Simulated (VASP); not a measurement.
# AlAs in VASP 6.6.1, single-point calculation

INCAR

```
LREAL = .FALSE.
PREC = Accurate
ENCUT = 520
NELM = 120
ISIF = 2
LWAVE = .FALSE.
GGA = PE
ISMEAR = -1
IBRION = -1
SIGMA = 0.02
LCHARG = .FALSE.
LASPH = .TRUE.
AMIX = 0.8
EDIFF = 1E-7
NSW = 0
NBANDS = 11
```

KPOINTS

```
KPOINTS created by Atomic Simulation Environment
0
Gamma
8 8 8
0 0 0
```

POSCAR

```
Al As
 1.0000000000000000
     0.0000000000000000    2.8389246376776147    2.8389246376776147
     2.8389246376776147    0.0000000000000000    2.8389246376776147
     2.8389246376776147    2.8389246376776147    0.0000000000000000
 Al  As
   1   1
Cartesian
  0.0000000000000000  0.0000000000000000 -0.0000000000000000
  1.4194623188388074  1.4194623188388074  1.4194623188388074
```

The recommended PBE PAW datasets give the neutral cell 8 valence electrons.

Command

```
mpirun -np 1 vasp_std
```

OSZICAR

```
N       E                     dE             d eps       ncg     rms          rms(c)
DAV:   1     0.143865501153E+02    0.14387E+02   -0.30013E+03   638   0.546E+02
DAV:   2    -0.860284438173E+01   -0.22989E+02   -0.21704E+02   829   0.879E+01
DAV:   3    -0.959242051044E+01   -0.98958E+00   -0.98796E+00   797   0.182E+01
DAV:   4    -0.960020008644E+01   -0.77796E-02   -0.77790E-02   733   0.198E+00
DAV:   5    -0.960035543254E+01   -0.15535E-03   -0.15535E-03   807   0.266E-01    0.320E+00
DAV:   6    -0.938573029424E+01    0.21463E+00   -0.12569E+00   701   0.406E+00    0.130E+00
DAV:   7    -0.937829622710E+01    0.74341E-02   -0.10321E-01   677   0.148E+00    0.677E-01
DAV:   8    -0.937952955946E+01   -0.12333E-02   -0.31606E-03   737   0.354E-01    0.169E-01
DAV:   9    -0.937959879494E+01   -0.69235E-04   -0.76220E-04   744   0.109E-01    0.884E-02
DAV:  10    -0.937960752860E+01   -0.87337E-05   -0.79519E-05   713   0.414E-02    0.150E-02
DAV:  11    -0.937960922568E+01   -0.16971E-05   -0.78611E-06   725   0.130E-02    0.530E-03
DAV:  12    -0.937960900945E+01    0.21623E-06   -0.50784E-07   742   0.324E-03    0.792E-04
DAV:  13    -0.937960888882E+01    0.12063E-06   -0.48195E-08   397   0.964E-04    0.483E-04
DAV:  14    -0.937960891618E+01   -0.27360E-07   -0.99095E-09   382   0.486E-04
   1 F= -.93796089E+01 E0= -.93796089E+01  d E =-.907180E-11
```

Standard output (part)

```
POSCAR found type information on POSCAR AlAs
 POSCAR found :  2 types and       2 ions
 LDA part: xc-table for (Slater+PW92), standard interpolation
 POSCAR, INCAR and KPOINTS ok, starting setup
 WAVECAR not read
 entering main loop
```

From OUTCAR

```
k-points           NKPTS =     29   k-points in BZ     NKDIM =     29   number of bands    NBANDS=     11

   NELECT =       8.0000    total number of electrons

   dimension x,y,z NGX =    30 NGY =   30 NGZ =   30
   dimension x,y,z NGXF=    60 NGYF=   60 NGZF=   60

  energy-cutoff  :      520.00
  volume of cell :       45.76
      direct lattice vectors                 reciprocal lattice vectors
     0.000000000  2.838924638  2.838924638    -0.176123027  0.176123027  0.176123027
     2.838924638  0.000000000  2.838924638     0.176123027 -0.176123027  0.176123027
     2.838924638  2.838924638  0.000000000     0.176123027  0.176123027 -0.176123027

 k-points in reciprocal lattice and weights: KPOINTS created by Atomic Simulation Env
   0.00000000  0.00000000  0.00000000       0.002
   0.12500000  0.00000000  0.00000000       0.016
   0.25000000  0.00000000  0.00000000       0.016
   0.37500000  0.00000000  0.00000000       0.016
   0.50000000  0.00000000  0.00000000       0.008
   0.12500000  0.12500000  0.00000000       0.012
   0.25000000  0.12500000  0.00000000       0.047
   0.37500000  0.12500000  0.00000000       0.047
   ...

 E-fermi :   4.2155

 k-point     1 :       0.0000    0.0000    0.0000
  band No.  band energies     occupation
      1      -8.0014      2.00000
      2       3.8130      2.00000
      3       3.8130      2.00000
      4       3.8131      2.00000
      5       5.8025      0.00000
      6       8.0848      0.00000
      7       8.0848      0.00000
      8       8.0848      0.00000
      9      12.6354      0.00000
     10      12.8068      0.00000
     11      12.8068      0.00000

 k-point     2 :       0.1250    0.0000    0.0000
  band No.  band energies     occupation
      1      -7.8502      2.00000
      2       2.3880      2.00000
      3       3.6533      2.00000
      4       3.6533      2.00000
      5       6.5585      0.00000
      6       8.3647      0.00000
      7       8.3647      0.00000
      8       8.4807      0.00000
      9      12.2095      0.00000
     10      12.2095      0.00000
     11      13.3557      0.00000

 k-point     3 :       0.2500    0.0000    0.0000
  band No.  band energies     occupation
      1      -7.4310      2.00000
      2       0.4437      2.00000
      3       3.3378      2.00000
      4       3.3378      2.00000
      5       6.3929      0.00000
      6       8.7074      0.00000
      7       8.7074      0.00000
      8      10.2147      0.00000
      9      12.1049      0.00000
     10      12.1049      0.00000
     11      13.1839      0.00000

 k-point     4 :       0.3750    0.0000    0.0000
  band No.  band energies     occupation
      1      -6.8897      2.00000
      2      -1.0905      2.00000
      3       3.0856      2.00000
      4       3.0856      2.00000
      5       6.0518      0.00000
      6       8.6000      0.00000
      7       8.6000      0.00000
      8      11.4985      0.00000
      9      13.3896      0.00000
     10      13.3896      0.00000
     11      13.4967      0.00000

 k-point     5 :       0.5000    0.0000    0.0000
  band No.  band energies     occupation
      1      -6.6012      2.00000
      2      -1.7190      2.00000
      3       2.9940      2.00000
      4       2.9940      2.00000
      5       5.9228      0.00000
      6       8.4864      0.00000
      7       8.4864      0.00000
      8      11.5467      0.00000
      9      14.9338      0.00000
     10      15.3325      0.00000
     11      15.3325      0.00000

 ...

  Total        0.5917177      0.5917177      0.5917177     -0.0000000     -0.0000000      0.0000000
  in kB       20.7173180     20.7173180     20.7173180     -0.0000000     -0.0000000      0.0000000
  external PRESSURE =      20.7173180 kB  Pullay stress =       0.0000000 kB

 POSITION                                       TOTAL-FORCE (eV/Angst)
 -----------------------------------------------------------------------------------
      0.00000      0.00000      0.00000         0.000000      0.000000      0.000000
      1.41946      1.41946      1.41946        -0.000000     -0.000000     -0.000000
 -----------------------------------------------------------------------------------
    total drift:                               -0.000000     -0.000000     -0.000000

  FREE ENERGIE OF THE ION-ELECTRON SYSTEM (eV)
  ---------------------------------------------------
  free  energy   TOTEN  =        -9.3796089162 eV

  energy  without entropy=       -9.3796089162  energy(sigma->0) =       -9.37960892
```

It converged. Results: gap between bands v and c on the k mesh 1.45 eV; least direct gap on the k mesh 1.99 eV; pressure 2.1 GPa. Band v is the last that the valence electrons fill when counted band by band, and c is the next.

On sound settings PBE gives a gap of 1.45 eV on its mesh and a pressure of 2.1 GPa for the intended cell.

The run took about 15 s on one core of a shared host (Intel Xeon Platinum 8488C) and held 0.17 GiB at most.
